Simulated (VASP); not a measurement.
# Mg4Sn (Im-3m) in VASP: a series of runs, part 2 of 2

VASP 6.6.1. Earlier steps stand in the parts before.

## 3. Single point, PBE (species swapped into the Hg4Pt type (Im-3m, No. 229))

Input file INCAR:

```
SYSTEM = Mg4Sn
ALGO = Normal ; EDIFF = 1E-6
ENCUT = 520 ; GGA = PE
ISIF = 2 ; ISMEAR = 0
LASPH = .True. ; LCHARG = .True.
LELF = .True. ; LREAL = .False.
LVHAR = .True. ; LWAVE = .False.
NBANDS = 19 ; NELM = 60
PREC = Accurate ; SIGMA = 0.1
```

Input file KPOINTS:

```
k-points
0
Gamma
  8 8 8
  0 0 0
```

Input file POSCAR:

```
Mg4Sn
1.0
   -3.3481486077      3.3481486077      3.3481486077
    3.3481486077     -3.3481486077      3.3481486077
    3.3481486077      3.3481486077     -3.3481486077
Mg Sn
4 1
Direct
    0.0000000000      0.0000000000      0.5000000000
    0.5000000000      0.0000000000      0.0000000000
    0.0000000000      0.5000000000      0.0000000000
    0.5000000000      0.5000000000      0.5000000000
    0.0000000000      0.0000000000      0.0000000000
```

Potentials or basis: VASP PAW PBE potentials, release 64 (Mg, Sn_d).

Command:

```
> cat potpaw_PBE.64/Mg/POTCAR potpaw_PBE.64/Sn_d/POTCAR > POTCAR
> mpirun -np 1 vasp_std > vasp.out
```

OUTCAR:

```text
SYSTEM = Mg4Sn
   EDIFF = 1E-6
   ENCUT = 520
   GGA = PE
   ISIF = 2
   ISMEAR = 0
   LASPH = .True.
   LREAL = .False.
   NELM = 60
   PREC = Accurate

 ion  position               nearest neighbor table
   1  0.000  0.000  0.500-   5 2.90   5 2.90   4 3.35   2 3.35   3 3.35   3 3.35   2 3.35   4 3.35

   2  0.500  0.000  0.000-   5 2.90   5 2.90   4 3.35   1 3.35   4 3.35   3 3.35   1 3.35   3 3.35

   3  0.000  0.500  0.000-   5 2.90   5 2.90   4 3.35   1 3.35   2 3.35   1 3.35   4 3.35   2 3.35
[... 737 lines left out ...]
  --------------------------------------------------------------------------------------
  -------------------------------------------------------------------------------------
  Total       -0.0969490     -0.0969490     -0.0969490     -0.0000000      0.0000000     -0.0000000
  in kB       -1.0346171     -1.0346171     -1.0346171     -0.0000000      0.0000000     -0.0000000
  external PRESSURE =      -1.0346171 kB  Pullay stress =       0.0000000 kB

 VOLUME and BASIS-vectors are now :
 -----------------------------------------------------------------------------
  energy-cutoff  :      520.00
  volume of cell :      150.13
      direct lattice vectors                 reciprocal lattice vectors
    -3.348148608  3.348148608  3.348148608     0.000000000  0.149336263  0.149336263
     3.348148608 -3.348148608  3.348148608     0.149336263  0.000000000  0.149336263
     3.348148608  3.348148608 -3.348148608     0.149336263  0.149336263  0.000000000

 POSITION                                       TOTAL-FORCE (eV/Angst)
 -----------------------------------------------------------------------------------
      1.67407      1.67407     -1.67407        -0.000000      0.000000     -0.000000
     -1.67407      1.67407      1.67407        -0.000000     -0.000000     -0.000000
      1.67407     -1.67407      1.67407         0.000000     -0.000000      0.000000
      1.67407      1.67407      1.67407        -0.000000     -0.000000     -0.000000
      0.00000      0.00000      0.00000        -0.000000      0.000000      0.000000
 -----------------------------------------------------------------------------------
    total drift:                               -0.000000      0.000000      0.000000

  FREE ENERGIE OF THE ION-ELECTRON SYSTEM (eV)
  ---------------------------------------------------
  free  energy   TOTEN  =        -8.6313799531 eV

  energy  without entropy=       -8.6214349093  energy(sigma->0) =       -8.62640743
```

OSZICAR:

```text
N       E                     dE             d eps       ncg     rms          rms(c)
DAV:   1     0.101741290809E+03    0.10174E+03   -0.91312E+03  1102   0.103E+03
DAV:   2     0.324639445197E+00   -0.10142E+03   -0.98712E+02  1188   0.233E+02
DAV:   3    -0.872113465932E+01   -0.90458E+01   -0.89301E+01  1317   0.717E+01
DAV:   4    -0.900800330029E+01   -0.28687E+00   -0.28657E+00  1326   0.136E+01
DAV:   5    -0.901876696839E+01   -0.10764E-01   -0.10763E-01  1497   0.246E+00    0.315E+00
DAV:   6    -0.869353215387E+01    0.32523E+00   -0.42185E-01  1276   0.250E+00    0.159E+00
DAV:   7    -0.863422438419E+01    0.59308E-01   -0.27852E-01  1212   0.250E+00    0.503E-01
DAV:   8    -0.863236085883E+01    0.18635E-02   -0.41318E-02  1401   0.185E+00    0.226E-01
DAV:   9    -0.863167551465E+01    0.68534E-03   -0.76259E-03  1420   0.821E-01    0.695E-02
DAV:  10    -0.863138039340E+01    0.29512E-03   -0.10245E-03  1315   0.173E-01    0.399E-02
DAV:  11    -0.863138548329E+01   -0.50899E-05   -0.82269E-05  1237   0.445E-02    0.320E-02
DAV:  12    -0.863138287176E+01    0.26115E-05   -0.72134E-06  1416   0.241E-02    0.613E-03
DAV:  13    -0.863137966734E+01    0.32044E-05   -0.61167E-06  1353   0.165E-02    0.230E-03
DAV:  14    -0.863137995305E+01   -0.28571E-06   -0.47646E-07   629   0.388E-03
   1 F= -.86313800E+01 E0= -.86264074E+01  d E =-.994504E-02
```

stdout:

```text
POSCAR found type information on POSCAR MgSn
 POSCAR found :  2 types and       5 ions
 scaLAPACK will be used
 LDA part: xc-table for (Slater+PW92), standard interpolation
 POSCAR, INCAR and KPOINTS ok, starting setup
 FFT: planning ... GRIDC
 FFT: planning ... GRID_SOFT
 FFT: planning ... GRID
 WAVECAR not read
 entering main loop
```

It took 93 s on 1 thread of Intel Xeon Platinum 8259CL at 2.50GHz (Skylake/Cascade Lake), shared host; peak memory 0.36 GiB.

Results:

```
Free energy            : -8.6314 eV
Pressure               : -0.1 GPa
Band gap on the k mesh : none (metal or under the smearing width)
```

Levels at points of the mesh, in eV from the Fermi level:
```
           k point  band 9  band 10  band 11  band 12  band 13  band 14
(0.00, 0.00, 0.00)   -2.19    -2.19     0.38     0.38     0.38     0.94
(0.50, 0.00, 0.00)   -2.26    -1.75    -0.94     1.21     1.74     1.89
(0.50, 0.50, 0.50)   -3.87    -1.55    -1.55     2.63     2.63     2.63
```

## 4. Relaxation of cell and atoms, PBE (species swapped into the Hg4Pt type (Im-3m, No. 229))

Input file INCAR:

```
  PREC = Accurate
  ENCUT = 600
  EDIFF = 1E-6
  ISMEAR = 0
  SIGMA = 0.1
  LREAL = F
  LASPH = T
  NELM = 60
  ALGO = Normal
  ISIF = 3
  LWAVE = F
  LCHARG = F
  GGA = PE
  IBRION = 2
  NSW = 100
  EDIFFG = -0.01
```

Input file KPOINTS:

```
Automatic mesh
0
Gamma
  8 8 8
```

POSCAR, as its differences from that of step 3:

```diff
@@ -2,5 +2,5 @@
 1.0
-   -3.3481486077      3.3481486077      3.3481486077
-    3.3481486077     -3.3481486077      3.3481486077
-    3.3481486077      3.3481486077     -3.3481486077
+   -3.3130402109      3.3130402109      3.3130402109
+    3.3130402109     -3.3130402109      3.3130402109
+    3.3130402109      3.3130402109     -3.3130402109
 Mg Sn
```

Command:

```
> cat potpaw_PBE.64/Mg/POTCAR potpaw_PBE.64/Sn_d/POTCAR > POTCAR
> mpirun -np 1 vasp_std > vasp.out
```

Run time: 3.2 min. Hardware: 1 thread of Intel Xeon Platinum 8259CL at 2.50GHz (Skylake/Cascade Lake), shared host; peak memory 0.38 GiB.

The run converged. Its results:

```
Free energy                            : -8.6315 eV
Relaxed volume                         : 30.01 Å³/atom
Relaxed cell                           : a = 5.798 Å, b = 5.798 Å, c = 5.798 Å, α = 109.47°, β = 109.47°, γ = 109.47°
Space group after relaxing (to 0.05 Å) : Im-3m (No. 229)
Energy gained by relaxing              : 2.2 meV/atom
Ionic steps                            : 3
Pressure after relaxing                : 0.0 GPa
Band gap on the k mesh                 : none (metal or under the smearing width)
```

The path:
| step | energy change (eV) | largest force (eV/Å) | pressure (GPa) | volume (Å³) |
| --- | --- | --- | --- | --- |
| 1 | 0.0000 | 0.0000 | 0.87 | 145.46 |
| 2 | -0.0105 | 0.0000 | 0.18 | 148.80 |
| 3 | -0.0109 | 0.0000 | -0.05 | 150.03 |

Final structure:
```
Mg Sn
1.0
    -3.34741    3.34741    3.34741
     3.34741   -3.34741    3.34741
     3.34741    3.34741   -3.34741
Mg Sn
4 1
Direct
  0.00000 0.00000 0.50000
  0.50000 0.00000 0.00000
  0.00000 0.50000 0.00000
  0.50000 0.50000 0.50000
  0.00000 0.00000 0.00000
```

Levels at points of the mesh, in eV from the Fermi level:
```csv
k point,band 9,band 10,band 11,band 12,band 13,band 14
"(0.00, 0.00, 0.00)",-2.20,-2.20,0.39,0.39,0.39,0.94
"(0.50, 0.00, 0.00)",-2.26,-1.75,-0.94,1.21,1.74,1.89
"(0.50, 0.50, 0.50)",-3.87,-1.55,-1.55,2.63,2.63,2.63
```

## 5. Single point, PBE (species swapped into the Hg4Pt type (Im-3m, No. 229))

Input file INCAR:

```
SYSTEM = Mg4Sn
ALGO = Normal
EDIFF = 1E-6
ENCUT = 520
GGA = PE
ISIF = 2
ISMEAR = 0
LASPH = .TRUE.
LCHARG = .TRUE.
LELF = .TRUE.
LREAL = .FALSE.
LVHAR = .TRUE.
LWAVE = .FALSE.
NBANDS = 19
NELM = 60
PREC = Accurate
SIGMA = 0.1
```

Input file KPOINTS:

```
k-points
0
G
  4 4 4
  0 0 0
```

POSCAR, as its differences from that of step 4:

```diff
@@ -2,5 +2,5 @@
 1.0
-   -3.3130402109      3.3130402109      3.3130402109
-    3.3130402109     -3.3130402109      3.3130402109
-    3.3130402109      3.3130402109     -3.3130402109
+   -2.8929562800      2.8929562800      2.8929562800
+    2.8929562800     -2.8929562800      2.8929562800
+    2.8929562800      2.8929562800     -2.8929562800
 Mg Sn
```

Potentials or basis: VASP PAW PBE potentials, release 64 (Mg, Sn_d).

Command:

```
> cat potpaw_PBE.64/Mg/POTCAR potpaw_PBE.64/Sn_d/POTCAR > POTCAR
> mpirun -np 1 vasp_std > vasp.out
```

OUTCAR:

```text
SYSTEM = Mg4Sn
   EDIFF = 1E-6
   ENCUT = 520
   GGA = PE
   ISIF = 2
   ISMEAR = 0
   LASPH = .TRUE.
   LREAL = .FALSE.
   NELM = 60
   PREC = Accurate

 ion  position               nearest neighbor table
   1  0.000  0.000  0.500-   5 2.51   5 2.51   4 2.89   2 2.89   3 2.89   3 2.89   2 2.89   4 2.89

   2  0.500  0.000  0.000-   5 2.51   5 2.51   4 2.89   1 2.89   4 2.89   3 2.89   1 2.89   3 2.89

   3  0.000  0.500  0.000-   5 2.51   5 2.51   4 2.89   1 2.89   2 2.89   1 2.89   4 2.89   2 2.89

   4  0.500  0.500  0.500-   5 2.51   5 2.51   3 2.89   1 2.89   2 2.89   3 2.89   1 2.89   2 2.89

   5  0.000  0.000  0.000-   1 2.51   2 2.51   3 2.51   4 2.51   1 2.51   3 2.51   2 2.51   4 2.51

  LATTYP: Found a body centered cubic cell.
 ALAT       =     5.7859125600

  Lattice vectors:

 A1 = (  -2.8929562800,   2.8929562800,   2.8929562800)
 A2 = (   2.8929562800,  -2.8929562800,   2.8929562800)
 A3 = (   2.8929562800,   2.8929562800,  -2.8929562800)

Analysis of symmetry for initial positions (statically):
=====================================================================
 Subroutine PRICEL returns:
 Original cell was already a primitive cell.

 Routine SETGRP: Setting up the symmetry group for a
 body centered cubic supercell.

 Subroutine GETGRP returns: Found 48 space group operations
 (whereof 48 operations were pure point group operations)
 out of a pool of 48 trial point group operations.

The static configuration has the point symmetry O_h .

Analysis of symmetry for dynamics (positions and initial velocities):
=====================================================================
 Subroutine PRICEL returns:
 Original cell was already a primitive cell.

 Routine SETGRP: Setting up the symmetry group for a
 body centered cubic supercell.

 Subroutine GETGRP returns: Found 48 space group operations
[... 112 lines left out ...]
     AMIX_MAG =   1.60;   BMIX_MAG =  1.00
  volume/ion in A,a.u.               =      19.37       130.71
  Fermi-wavevector in a.u.,A,eV,Ry     =   0.998897  1.887641 13.575817  0.997794
  Thomas-Fermi vector in A             =   2.131151
   LORBIT       =      0    0 simple, 1 ext, 2 COOP (PROOUT), +10 PAW based schemes
   GGA     = PE    functional components
   LHFCALC =     F    Hartree Fock is set to
   AEXX    =    0.0000 exact exchange contribution
   IVDW    =     0    specifies the selected vdW correction
   LEPSILON=     F    determine dielectric tensor
   LRPA    =     F    only Hartree local field effects (RPA)
 non-spin polarized calculation
 Gauss-broadening in eV      SIGMA  =   0.10
  energy-cutoff  :      520.00
  volume of cell :       96.85
 maximum number of plane-waves:      2625
 NGX is ok and might be reduce to    40
   NGX = 19   NGY = 19   NGZ = 19

 number of electron      22.0000007 magnetization

 Free energy of the ion-electron system (eV)
  ---------------------------------------------------
  ext. energy  EPLUGINS =         0.00000000
  ---------------------------------------------------
  free energy    TOTEN  =        -5.29998258 eV

  energy without entropy =       -5.28808804  energy(sigma->0) =       -5.29403531

 E-fermi :   5.7185     XC(G=0):  -9.5046

 val. band max:        5.5824083421   @ k =  -0.2500   0.2500   0.2500
 cond. band min:       5.7327196441   @ k =   0.2500   0.0000   0.0000
 fundamental gap:      0.1503113021
 Fermi energy:         5.7185117587

 k-point     1 :       0.0000    0.0000    0.0000
  band No.  band energies     occupation
      1     -16.5971      2.00000
      2     -16.5971      2.00000
      3     -16.5971      2.00000
      4     -16.4775      2.00000
      5     -16.4775      2.00000
      6      -5.1821      2.00000
[... 153 lines left out ...]
      6      -3.7788      2.00000
[... 11 lines left out ...]
     18      12.0543      0.00000
     19      14.1920      0.00000

------------------------ aborting loop because EDIFF is reached ----------------------------------------

  FORCE on cell =-STRESS in cart. coord.  units (eV):
  Direction    XX          YY          ZZ          XY          YZ          ZX
  --------------------------------------------------------------------------------------
  -------------------------------------------------------------------------------------
  Total       17.7137989     17.7137989     17.7137989      0.0000000      0.0000000     -0.0000000
  in kB      293.0466024    293.0466024    293.0466024      0.0000000      0.0000000     -0.0000000
  external PRESSURE =     293.0466024 kB  Pullay stress =       0.0000000 kB

 VOLUME and BASIS-vectors are now :
 -----------------------------------------------------------------------------
  energy-cutoff  :      520.00
  volume of cell :       96.85
      direct lattice vectors                 reciprocal lattice vectors
    -2.892956280  2.892956280  2.892956280     0.000000000  0.172833583  0.172833583
     2.892956280 -2.892956280  2.892956280     0.172833583  0.000000000  0.172833583
     2.892956280  2.892956280 -2.892956280     0.172833583  0.172833583  0.000000000

 POSITION                                       TOTAL-FORCE (eV/Angst)
 -----------------------------------------------------------------------------------
      1.44648      1.44648     -1.44648        -0.000000     -0.000000     -0.000000
     -1.44648      1.44648      1.44648         0.000000      0.000000     -0.000000
      1.44648     -1.44648      1.44648        -0.000000     -0.000000      0.000000
      1.44648      1.44648      1.44648        -0.000000     -0.000000      0.000000
      0.00000      0.00000      0.00000         0.000000      0.000000      0.000000
 -----------------------------------------------------------------------------------
    total drift:                               -0.000000      0.000000      0.000000

  FREE ENERGIE OF THE ION-ELECTRON SYSTEM (eV)
  ---------------------------------------------------
  free  energy   TOTEN  =        -5.2999825790 eV

  energy  without entropy=       -5.2880880429  energy(sigma->0) =       -5.29403531
```

OSZICAR:

```text
N       E                     dE             d eps       ncg     rms          rms(c)
DAV:   1     0.123694005742E+03    0.12369E+03   -0.95753E+03   304   0.112E+03
DAV:   2     0.555294889049E+01   -0.11814E+03   -0.11507E+03   313   0.280E+02
DAV:   3    -0.549095998710E+01   -0.11044E+02   -0.10973E+02   369   0.810E+01
DAV:   4    -0.580674320703E+01   -0.31578E+00   -0.31563E+00   367   0.140E+01
DAV:   5    -0.581786324549E+01   -0.11120E-01   -0.11120E-01   430   0.239E+00    0.455E+00
DAV:   6    -0.542293880752E+01    0.39492E+00   -0.34230E-01   366   0.261E+00    0.250E+00
DAV:   7    -0.530302930635E+01    0.11991E+00   -0.30230E-01   322   0.327E+00    0.497E-01
DAV:   8    -0.530042249919E+01    0.26068E-02   -0.34016E-02   391   0.166E+00    0.286E-01
DAV:   9    -0.530015319103E+01    0.26931E-03   -0.25706E-03   401   0.482E-01    0.655E-02
DAV:  10    -0.529997907084E+01    0.17412E-03   -0.48735E-04   367   0.125E-01    0.293E-02
DAV:  11    -0.529998180506E+01   -0.27342E-05   -0.33896E-05   349   0.254E-02    0.271E-02
DAV:  12    -0.529998257903E+01   -0.77397E-06   -0.75144E-06   391   0.170E-02
   1 F= -.52999826E+01 E0= -.52940353E+01  d E =-.118945E-01
```

stdout:

```text
POSCAR found type information on POSCAR MgSn
 POSCAR found :  2 types and       5 ions
 scaLAPACK will be used
 LDA part: xc-table for (Slater+PW92), standard interpolation
 POSCAR, INCAR and KPOINTS ok, starting setup
 FFT: planning ... GRIDC
 FFT: planning ... GRID_SOFT
 FFT: planning ... GRID
 WAVECAR not read
 entering main loop
```

Run time: 22 s. Hardware: 1 thread of Intel Xeon Platinum 8259CL at 2.50GHz (Skylake/Cascade Lake), shared host; peak memory 0.23 GiB.

Results:

* Free energy: -5.3000 eV
* Pressure: 29.3 GPa
* Band gap on the k mesh: none (metal or under the smearing width)

Caveat: the k mesh is coarse (spacing up to 0.38 Å⁻¹), so the values aren't converged; the pressure on the cell as given is tens of GPa.

## 6. Summary

```tsv
task	cell	k mesh	cutoff (eV)	mesh quality	gap on the mesh (eV)	pressure (GPa)
single point	as given	8 × 8 × 8	520	not flagged	none	-0.1
single point	species swapped into the Hg4Pt type (Im-3m, No. 229)	8 × 8 × 8	520	not flagged	none	-0.1
relaxation of cell and atoms	relaxed from: species swapped into the Hg4Pt type (Im-3m, No. 229)	8 × 8 × 8	600	not flagged	none	0.0
single point	species swapped into the Hg4Pt type (Im-3m, No. 229)	4 × 4 × 4	520	coarse	none	29.3
```

Alike in all rows: level PBE; potentials or basis VASP PAW PBE potentials, release 64 (Mg, Sn_d); no spin polarisation; smearing gaussian 0.1 eV.

Caveats: some runs use coarse meshes; the pressure on the cell as given is tens of GPa (some runs).

Total energies depend on the potentials used, so only differences within one code and one set of settings carry meaning.
